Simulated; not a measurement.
Theory: DFT PBE, scalar-relativistic, plane waves, PAW. All cells share a 420 eV cutoff and Γ-centred k meshes spaced at most about 0.3 Å⁻¹ (about 0.25 or finer for metals, 2π included). No spin polarisation.

Each guess is relaxed in cell and atoms at zero pressure, on a coarse mesh first where it starts far from rest and then on a converged one. The steps can't lower the symmetry of the start, but it can rise. Energies are static (0 K, no zero-point motion).

Two unrelaxed guesses for SrAl₂O₂:

A.

```
CELL_PARAMETERS angstrom
4.62053 0.00000 0.00000
-2.31026 4.00149 0.00000
0.00000 0.00000 4.38247
ATOMIC_POSITIONS crystal
Sr 0.00000 0.00000 0.50000
Al 0.33333 0.66667 0.00000
Al 0.66667 0.33333 0.00000
O 0.33333 0.66667 0.50000
O 0.66667 0.33333 0.50000
```

B.

```
CELL_PARAMETERS angstrom
4.26701 0.00000 0.00000
-2.13351 3.69534 0.00000
0.00000 0.00000 6.23542
ATOMIC_POSITIONS crystal
Sr 0.00000 0.00000 0.50000
Al 0.33333 0.66667 0.71447
Al 0.66667 0.33333 0.28553
O 0.33333 0.66667 0.12699
O 0.66667 0.33333 0.87301
```

Question: Where do they end, and which end is lower?

Answer: A ends lower, by 70 meV/atom. A: P6/mmm at 16.2 Å³/atom → P6/mmm at 16.0 Å³/atom; B: P-3m1 at 19.7 Å³/atom → P-3m1 at 16.9 Å³/atom. Counting O atoms around Al and Sr (those within 1.25 times the shortest such distance or 1.15 times the sum of covalent radii; the shortest distance is added where it is long for a bond), the end of A has Sr 6, Al 2 and the end of B has Sr 6 from 3.8 Å, Al 4. End of A. Conventional cell: a = 5.048 Å, c = 3.633 Å. Sr has 6 O at 2.91 Å and 12 Al at 3.43 Å; Al is surrounded by 2 O at 1.82 Å, 3 Al at 2.91 Å, 6 Sr at 3.43 Å and 6 O at 3.43 Å; O is surrounded by 2 Al at 1.82 Å, 3 Sr at 2.91 Å and 3 O at 2.91 Å. End of B. Conventional cell: a = 3.488 Å, c = 8.028 Å. Sr is surrounded by 6 Al at 3.49 Å, 6 Sr at 3.49 Å and 6 O at 3.81 Å; Al has 4 O at 1.94–2.05 Å, 3 Al at 3.08 Å, 3 Sr at 3.49 Å and 6 Al at 3.49 Å; O has 4 Al at 1.94–2.05 Å, 3 O at 2.54 Å, 6 O at 3.49 Å and 3 Sr at 3.81 Å.

Cells without such a test can be saddle points. Shaken at random and relaxed again, the end of A falls into a cell with space group Cmmm (No. 65), 230 meV/atom lower and the lowest form computed, so it is a saddle point or a shallow minimum. A magnetic state wasn't ruled out in cells without spin, among them P6/mmm, P-3m1.

Some structure types and database cells were kept out of the candidates from the start, so a known form may be missing.
